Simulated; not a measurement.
Structure relaxation of Cs₃Ti

Computed with DFT PBE, scalar-relativistic, plane waves, PAW. Cutoff 420 eV, Γ-centred k mesh, Gaussian smearing, no spin polarisation in the final step.

The start puts Cs₃Ti on the A15 structure type (Pm-3n, No. 223), with Ti in place of Si, Cs in place of Cr, at a guessed volume.

```yaml
crystal:
  lattice:
    - [6.78811, 0.00000, 0.00000]
    - [0.00000, 6.78811, 0.00000]
    - [0.00000, 0.00000, 6.78811]
  atoms:
    - { symbol: Cs, position: [0.00000, 0.50000, 0.25000] }
    - { symbol: Cs, position: [0.00000, 0.50000, 0.75000] }
    - { symbol: Cs, position: [0.25000, 0.00000, 0.50000] }
    - { symbol: Cs, position: [0.75000, 0.00000, 0.50000] }
    - { symbol: Cs, position: [0.50000, 0.75000, 0.00000] }
    - { symbol: Cs, position: [0.50000, 0.25000, 0.00000] }
    - { symbol: Ti, position: [0.00000, 0.00000, 0.00000] }
    - { symbol: Ti, position: [0.50000, 0.50000, 0.50000] }
```

Steps on the 4×4×4 mesh (8 atoms). 8 of 8 steps are shown, and the free energy counts from the last. Trial steps that were taken back and renewals of the plane-wave basis can be among the rows.

| step | ΔF (meV/atom) | V (Å³/atom) | P (GPa) |
| --- | --- | --- | --- |
| 1 | 294.3 | 39.10 | 5.08 |
| 2 | 148.4 | 45.10 | 2.93 |
| 3 | 61.0 | 51.69 | 1.41 |
| 4 | 26.0 | 58.88 | 0.20 |
| 5 | 13.1 | 58.88 | 0.59 |
| 6 | 2.6 | 63.02 | 0.24 |
| 7 | 0.1 | 66.22 | 0.03 |
| 8 | 0.0 | 66.22 | 0.03 |

A final relaxation ran on a 6×6×6 mesh. The relaxed crystal, Pm-3n (No. 223):

```
Cs Ti
1.0
     8.09138    0.00000    0.00000
     0.00000    8.09138    0.00000
     0.00000    0.00000    8.09138
Cs Ti
6 2
Direct
  0.00000 0.50000 0.25000
  0.00000 0.50000 0.75000
  0.25000 0.00000 0.50000
  0.75000 0.00000 0.50000
  0.50000 0.75000 0.00000
  0.50000 0.25000 0.00000
  0.00000 0.00000 0.00000
  0.50000 0.50000 0.50000
```

- Volume per atom: 66.22 Å³
- Density: 2.80 g/cm³
- Energy over the elements: 1.14 eV/atom
- Gap on the 6×6×6 mesh: 0 eV (a metal)

The zero of energy is the elements' standard structures at the same level; no fitted shifts are applied.

The final run used a 6×6×6 mesh on its 8-atom cell and 0.10 eV smearing. For metals, differences of a few meV/atom aren't resolved.

A structure relaxed within its symmetry needn't be a true minimum.

Cost: 3 runs of about 7.1 core-minutes in all, on Arm Neoverse N1 (shared hosts).